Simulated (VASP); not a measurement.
# Input and output of a VASP r²SCAN single-point calculation on AlAs (strained zincblende)

INCAR

```
ALGO = Normal
LREAL = .FALSE.
SIGMA = 0.01
ENCUT = 520
ISMEAR = 0
ISIF = 2
NELM = 120
LWAVE = .FALSE.
NBANDS = 11
EDIFF = 1E-7
PREC = Accurate
NSW = 0
LASPH = .TRUE.
LCHARG = .FALSE.
IBRION = -1
METAGGA = R2SCAN
```

KPOINTS

```
KPOINTS created by Atomic Simulation Environment
0
Gamma
8 8 8
0 0 0
```

KPOINTS_OPT

```
special points
6
Reciprocal
0.0000000000 0.0000000000 0.0000000000 1
-0.5000000000 -0.5000000000 0.0000000000 1
-0.3750000000 -0.3750000000 0.2500000000 1
-0.3750000000 0.0000000000 0.3750000000 1
0.0000000000 0.0000000000 0.5000000000 1
-0.5000000000 -0.2500000000 0.2500000000 1
```

POSCAR

```
Al As
 1.0000000000000000
     0.0000000000000000    2.8389246376999999    2.8105353913000002
     2.8389246376999999    0.0000000000000000    2.8105353913000002
     2.8389246376999999    2.8389246376999999    0.0000000000000000
 Al  As
   1   1
Cartesian
  0.0000000000000000  0.0000000000000000  0.0000000000000000
  1.4194623188499997  1.4194623188499997  1.4052676956500001
```

VASP ran with the recommended PBE PAW datasets (8 valence electrons in the cell).

Command

```
mpirun -np 1 vasp_std
```

OSZICAR

```
N       E                     dE             d eps       ncg     rms          rms(c)
DAV:   1     0.103460657249E+01    0.10346E+01   -0.30327E+03  1298   0.559E+02
DAV:   2    -0.227994330605E+02   -0.23834E+02   -0.22972E+02  1672   0.919E+01
DAV:   3    -0.239260569630E+02   -0.11266E+01   -0.11238E+01  1626   0.195E+01
DAV:   4    -0.239349103364E+02   -0.88534E-02   -0.88526E-02  1522   0.205E+00
DAV:   5    -0.239350742024E+02   -0.16387E-03   -0.16386E-03  1629   0.279E-01    0.437E+00
DAV:   6    -0.226847904224E+02    0.12503E+01   -0.63333E-01  1433   0.354E+00    0.254E+00
DAV:   7    -0.226877657897E+02   -0.29754E-02   -0.18350E-01  1421   0.199E+00    0.104E+00
DAV:   8    -0.226939397954E+02   -0.61740E-02   -0.11762E-02  1609   0.679E-01    0.191E-01
DAV:   9    -0.226937993903E+02    0.14041E-03   -0.13634E-03  1532   0.161E-01    0.131E-01
DAV:  10    -0.226938400331E+02   -0.40643E-04   -0.12680E-04  1517   0.862E-02    0.415E-02
DAV:  11    -0.226938369324E+02    0.31007E-05   -0.95391E-06  1484   0.149E-02    0.206E-02
DAV:  12    -0.226938380226E+02   -0.10903E-05   -0.46473E-06  1523   0.897E-03    0.418E-03
DAV:  13    -0.226938382680E+02   -0.24540E-06   -0.71946E-07  1436   0.357E-03    0.660E-04
DAV:  14    -0.226938381888E+02    0.79186E-07   -0.24208E-08   817   0.985E-04
   1 F= -.22693838E+02 E0= -.22693838E+02  d E =-.367243E-16
       N       E                     dE             ncg
DAV:   1     0.843995661133E+03   -0.13331E+04      132
DAV:   2     0.702884057553E+03   -0.14111E+03      191
DAV:   3     0.697887275451E+03   -0.49968E+01      178
DAV:   4     0.697849439682E+03   -0.37836E-01      156
DAV:   5     0.697848698171E+03   -0.74151E-03      164
DAV:   6     0.697848674237E+03   -0.23934E-04      156
DAV:   7     0.697848673376E+03   -0.86116E-06      172
DAV:   8     0.697848673345E+03   -0.31028E-07      145
```

From OUTCAR

```
k-points           NKPTS =     59   k-points in BZ     NKDIM =     59   number of bands    NBANDS=     11

   NELECT =       8.0000    total number of electrons

   dimension x,y,z NGX =    30 NGY =   30 NGZ =   30
   dimension x,y,z NGXF=    60 NGYF=   60 NGZF=   60

  energy-cutoff  :      520.00
  volume of cell :       45.30
      direct lattice vectors                 reciprocal lattice vectors
     0.000000000  2.838924638  2.810535391    -0.176123027  0.176123027  0.177902047
     2.838924638  0.000000000  2.810535391     0.176123027 -0.176123027  0.177902047
     2.838924638  2.838924638  0.000000000     0.176123027  0.176123027 -0.177902047

 k-points in reciprocal lattice and weights: KPOINTS created by Atomic Simulation Env
   0.00000000  0.00000000  0.00000000       0.002
   0.12500000  0.00000000  0.00000000       0.016
   0.25000000  0.00000000  0.00000000       0.016
   0.37500000 -0.00000000  0.00000000       0.016
   0.50000000  0.00000000  0.00000000       0.008
   0.12500000  0.12500000  0.00000000       0.004
   0.25000000  0.12500000  0.00000000       0.016
   0.37500000  0.12500000  0.00000000       0.016
   ...

 E-fermi :   3.7593

 k-point     1 :       0.0000    0.0000    0.0000
  band No.  band energies     occupation
      1      -8.6513      2.00000
      2       3.6570      2.00000
      3       3.6570      2.00000
      4       3.7079      2.00000
      5       6.3900      0.00000
      6       8.3758      0.00000
      7       8.3933      0.00000
      8       8.3933      0.00000
      9      13.1029      0.00000
     10      13.2892      0.00000
     11      13.4272      0.00000

 k-point     2 :       0.1250    0.0000    0.0000
  band No.  band energies     occupation
      1      -8.4909      2.00000
      2       2.2858      2.00000
      3       3.4880      2.00000
      4       3.5319      2.00000
      5       7.0509      0.00000
      6       8.6743      0.00000
      7       8.6845      0.00000
      8       8.8642      0.00000
      9      12.5378      0.00000
     10      12.6774      0.00000
     11      14.1398      0.00000

 k-point     3 :       0.2500    0.0000    0.0000
  band No.  band energies     occupation
      1      -8.0457      2.00000
      2       0.2590      2.00000
      3       3.1512      2.00000
      4       3.2139      2.00000
      5       6.8178      0.00000
      6       9.0140      0.00000
      7       9.0528      0.00000
      8      10.7525      0.00000
      9      12.5107      0.00000
     10      12.5472      0.00000
     11      13.8577      0.00000

 k-point     4 :       0.3750   -0.0000    0.0000
  band No.  band energies     occupation
      1      -7.4701      2.00000
      2      -1.3608      2.00000
      3       2.8795      2.00000
      4       2.9580      2.00000
      5       6.4600      0.00000
      6       8.8659      0.00000
      7       8.9452      0.00000
      8      12.0448      0.00000
      9      13.8796      0.00000
     10      13.9457      0.00000
     11      14.2609      0.00000

 k-point     5 :       0.5000    0.0000    0.0000
  band No.  band energies     occupation
      1      -7.1627      2.00000
      2      -2.0269      2.00000
      3       2.7802      2.00000
      4       2.8646      2.00000
      5       6.3267      0.00000
      6       8.7380      0.00000
      7       8.8247      0.00000
      8      12.0794      0.00000
      9      15.7357      0.00000
     10      16.0047      0.00000
     11      16.0912      0.00000

 k-point     6 :       0.1250    0.1250    0.0000
  band No.  band energies     occupation
      1      -8.4344      2.00000
      2       2.3860      2.00000
      3       3.1421      2.00000
      4       3.1421      2.00000
      5       7.6893      0.00000
      6       7.7753      0.00000
      7       9.2369      0.00000
      8       9.2369      0.00000
      9      11.6851      0.00000
     10      13.3983      0.00000
     11      14.5562      0.00000

 k-point     7 :       0.2500    0.1250    0.0000
  band No.  band energies     occupation
      1      -8.0794      2.00000
      2       0.8023      2.00000
      3       2.7375      2.00000
      4       2.8335      2.00000
      5       7.4501      0.00000
      6       8.3419      0.00000
      7       9.8381      0.00000
      8       9.8609      0.00000
      9      11.8915      0.00000
     10      13.5312      0.00000
     11      15.1556      0.00000

 k-point     8 :       0.3750    0.1250    0.0000
  band No.  band energies     occupation
      1      -7.5314      2.00000
      2      -0.8548      2.00000
      3       2.3806      2.00000
      4       2.4982      2.00000
      5       7.1719      0.00000
      6       8.7542      0.00000
      7       9.7771      0.00000
      8      10.3807      0.00000
      9      13.5571      0.00000
     10      14.7017      0.00000
     11      14.9804      0.00000

 k-point     9 :       0.5000    0.1250    0.0000
  band No.  band energies     occupation
      1      -7.0955      2.00000
      2      -1.8323      2.00000
      3       2.0015      2.00000
      4       2.5024      2.00000
      5       7.0368      0.00000
      6       8.6542      0.00000
      7       9.4134      0.00000
      8      12.0687      0.00000
      9      13.8347      0.00000
     10      15.9081      0.00000
     11      16.2642      0.00000

 k-point    10 :      -0.3750    0.1250    0.0000
  band No.  band energies     occupation
      1      -7.2073      2.00000
      2      -1.6033      2.00000
      3       1.8538      2.00000
      4       2.7411      2.00000
      5       7.1626      0.00000
      6       8.7780      0.00000
      7       9.2268      0.00000
      8      12.3067      0.00000
      9      13.4529      0.00000
     10      14.3513      0.00000
     11      15.9338      0.00000

 k-point    11 :      -0.2500    0.1250    0.0000
  band No.  band energies     occupation
      1      -7.7358      2.00000
      2      -0.3358      2.00000
      3       2.0214      2.00000
      4       3.1306      2.00000
      5       7.4971      0.00000
      6       9.0699      0.00000
      7       9.1597      0.00000
      8      10.7379      0.00000
      9      11.7961      0.00000
     10      14.2411      0.00000
     11      15.3851      0.00000

 k-point    12 :      -0.1250    0.1250    0.0000
  band No.  band energies     occupation
      1      -8.2362      2.00000
      2       1.2467      2.00000
      3       2.6350      2.00000
      4       3.4750      2.00000
      5       7.6694      0.00000
      6       8.6250      0.00000
      7       8.8050      0.00000
      8       9.9217      0.00000
      9      11.6119      0.00000
     10      12.9672      0.00000
     11      15.2182      0.00000

 k-point    13 :       0.2500    0.2500    0.0000
  band No.  band energies     occupation
      1      -7.8268      2.00000
      2       0.4982      2.00000
      3       2.2593      2.00000
      4       2.2593      2.00000
      5       6.6281      0.00000
      6       7.9120      0.00000
      7      11.0676      0.00000
      8      11.0676      0.00000
      9      11.8717      0.00000
     10      14.2834      0.00000
     11      16.9366      0.00000

 k-point    14 :       0.3750    0.2500    0.0000
  band No.  band energies     occupation
      1      -7.3619      2.00000
      2      -0.5866      2.00000
      3       1.6618      2.00000
      4       1.9715      2.00000
      5       6.5524      0.00000
      6       7.8453      0.00000
      7      10.9488      0.00000
      8      11.5028      0.00000
      9      14.1378      0.00000
     10      15.3480      0.00000
     11      16.9543      0.00000

 k-point    15 :       0.5000    0.2500    0.0000
  band No.  band energies     occupation
      1      -6.9091      2.00000
      2      -1.4584      2.00000
      3       0.9121      2.00000
      4       1.9643      2.00000
      5       6.5951      0.00000
      6       9.2601      0.00000
      7      10.6779      0.00000
      8      11.1220      0.00000
      9      14.8425      0.00000
     10      15.9001      0.00000
     11      17.5665      0.00000

 k-point    16 :      -0.3750    0.2500    0.0000
  band No.  band energies     occupation
      1      -6.8520      2.00000
      2      -1.5380      2.00000
      3       0.4944      2.00000
      4       2.2369      2.00000
      5       6.8965      0.00000
      6      10.1320      0.00000
      7      10.6823      0.00000
      8      11.7591      0.00000
      9      12.9862      0.00000
     10      13.3678      0.00000
     11      17.2733      0.00000

 ...

  Total        0.1531079      0.1531079      0.3239771      0.0000000      0.0000000     -0.0000000
  in kB        5.4147870      5.4147870     11.4577162      0.0000000      0.0000000     -0.0000000
  external PRESSURE =       7.4290967 kB  Pullay stress =       0.0000000 kB

 POSITION                                       TOTAL-FORCE (eV/Angst)
 -----------------------------------------------------------------------------------
      0.00000      0.00000      0.00000         0.000000      0.000000     -0.000000
      1.41946      1.41946      1.40527        -0.000000     -0.000000      0.000000
 -----------------------------------------------------------------------------------
    total drift:                               -0.000002     -0.000002     -0.000001

  FREE ENERGIE OF THE ION-ELECTRON SYSTEM (eV)
  ---------------------------------------------------
  free  energy   TOTEN  =       -22.6938381888 eV

  energy  without entropy=      -22.6938381888  energy(sigma->0) =      -22.69383819
```

- gap between bands v and c: 1.72 eV
- least direct gap: 2.68 eV
- pressure: 0.7 GPa

Band v is the last that the valence electrons fill when counted band by band, and c is the next.

The run took about 85 s on one core of a shared host (Intel Xeon Platinum 8488C) and held 0.19 GiB at most.
